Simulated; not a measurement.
The elements of this relaxed trial crystal are hidden behind letters.

```
lattice vectors (Å)
   1.8624    1.0753   21.4496
  -1.8624    1.0753   21.4496
   0.0000   -2.1506   21.4496
fractional positions
X 0.1600 0.1600 0.1600
X 0.1233 0.1233 0.1233
X 0.6893 0.6893 0.6893
X 0.7262 0.7262 0.7262
X 0.4432 0.4432 0.4432
X 0.4066 0.4066 0.4066
X 0.8400 0.8400 0.8400
X 0.8767 0.8767 0.8767
X 0.3107 0.3107 0.3107
X 0.2738 0.2738 0.2738
X 0.5568 0.5568 0.5568
X 0.5934 0.5934 0.5934
Z 0.0131 0.0131 0.0131
Z 0.9869 0.9869 0.9869
```

These are results of DFT PBE, scalar-relativistic, plane waves, PAW, not measurements. Settings of the last relaxation (14-atom cell): 420 eV, 12×12×12 k points, Gaussian smearing of 0.10 eV, no spin polarisation.

- Space group: R-3m (No. 166)
- Conventional cell: a = 3.725 Å, c = 64.349 Å
- Volume per atom: 18.41 Å³
- Density: 2.31 g/cm³
- Energy over the elements: +0.21 eV/atom
- Gap on the 12×12×12 mesh of the 14-atom cell: 0 eV (a metal)

Energies are uncorrected and count from the elements' standard states at the same level.

Task: X is a p-block element of period 3 and Z is a p-block element of period 2. Which elements are they?

Result: X = Si, Z = B, so the formula is Si6B. Density times volume gives a mean mass of 2.31 × 18.41/1.6605 = 25.6 u per atom, and this set has 25.6 u. Among the elements that the hints allow, noble gases aside, only these give it. Around Si on its first site lie 4 Si at 2.32–2.36 Å; Si on its second site is surrounded by 4 Si at 2.32–2.36 Å; B has 1 B at 1.69 Å and 3 Si at 2.24 Å; 4 more sites not described.

A structure relaxed within its symmetry needn't be a true minimum. Another cell of the same search, in R-3, lies 72 meV/atom lower, so this cell isn't the stable form at this level.

Time and hardware: 3 of the runs behind this (PBE cell relaxation; inputs of 14 atoms) took 41 s to 4.1 min of wall time each, on one thread of AMD EPYC 9R45 (Zen 5). Launch command: `dft run input.yaml --threads 1 --pin off --max-ram 2560MiB --backend cpu --events-out ev --progress --plain --runs-dir out`. The hosts were shared, so the times are rough. The program was a development build.
